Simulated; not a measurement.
**MgMg2Sb2: the cell at several levels of theory**

The task here is to estimate one member of a computed series from the others.

Program: an electronic-structure code. PAW datasets, plane waves, zero pressure. (Calculated; spin-unpolarised; the phase may be known or hypothetical.)

## The cell

Space group P-3m1 (No. 164), trigonal; conventional cell a = 4.517 Å, c = 7.227 Å, 25.53 Å³ an atom. Around Mg lie 6 Sb at 3.13 Å; around Mg lie 4 Sb at 2.77–2.82 Å; around Sb lie 7 Mg at 2.77–3.13 Å.

As a file:

```xyz
5
Lattice="4.5167 0.0000 0.0000 -2.2583 3.9116 0.0000 0.0000 0.0000 7.2267" Properties=species:S:1:pos:R:3 pbc="T T T"
Mg    0.0000    0.0000    0.0000
Mg    0.0000    2.6077    4.5528
Mg    2.2583    1.3039    2.6739
Sb    0.0000    2.6077    1.7344
Sb    2.2583    1.3039    5.4923
```

The first run:

Contents of input.yaml:

```yaml
crystal:
  lattice:
    - [4.51667016, 0.0, 0.0]
    - [-2.25833508, 3.9115510991, 0.0]
    - [0.0, 0.0, 7.226672256]
  atoms:
    - { symbol: Mg, position: [0.0, 0.0, 0.0] }
    - { symbol: Mg, position: [0.3333333333, 0.6666666667, 0.63] }
    - { symbol: Mg, position: [0.6666666667, 0.3333333333, 0.37] }
    - { symbol: Sb, position: [0.3333333333, 0.6666666667, 0.24] }
    - { symbol: Sb, position: [0.6666666667, 0.3333333333, 0.76] }
kpoints:
  mp_grid: { grid: [6, 6, 4] }
hamiltonian:
  xc: pbe
scf:
  occupations: { method: fermi_dirac, width: 0.02 }
relax:
  f_tol: 0.005
  cell: {}
```

Command:

```bash
$ dft run input.yaml --threads 4 --pin off --max-ram 7372MiB --backend cpu --events-out ev --progress --plain --runs-dir out
```

Steps of the session up to this table: PBE: cell and atoms; Relaxing with r2SCAN; PBEsol: cell and atoms; Relaxing with LDA.

One table of the session follows, with a row left open; its other results are not shown here.

| level | a (Å) | c (Å) | volume (Å³/atom) |
| --- | --- | --- | --- |
| PBE | ? | ? | ? |
| r2SCAN | 4.570 | 7.240 | 26.186 |
| PBEsol | 4.554 | 7.171 | 25.762 |
| LDA | 4.502 | 7.107 | 24.949 |

**Question.** Estimate the row for PBE.

As computed: a (Å): 4.599; c (Å): 7.262; volume (Å³/atom): 26.605. In the column «a (Å)» it is the highest.

Wall times with 5 atoms in the input: PBEsol relaxation, 5.9 s; LDA relaxation, 9 s; PBE relaxation, 11 s; r2SCAN relaxation, 18 s. They ran on 4 threads of Arm Neoverse V1. Each time covers all that its run computed. The hosts were shared with other jobs. The program was a development build.
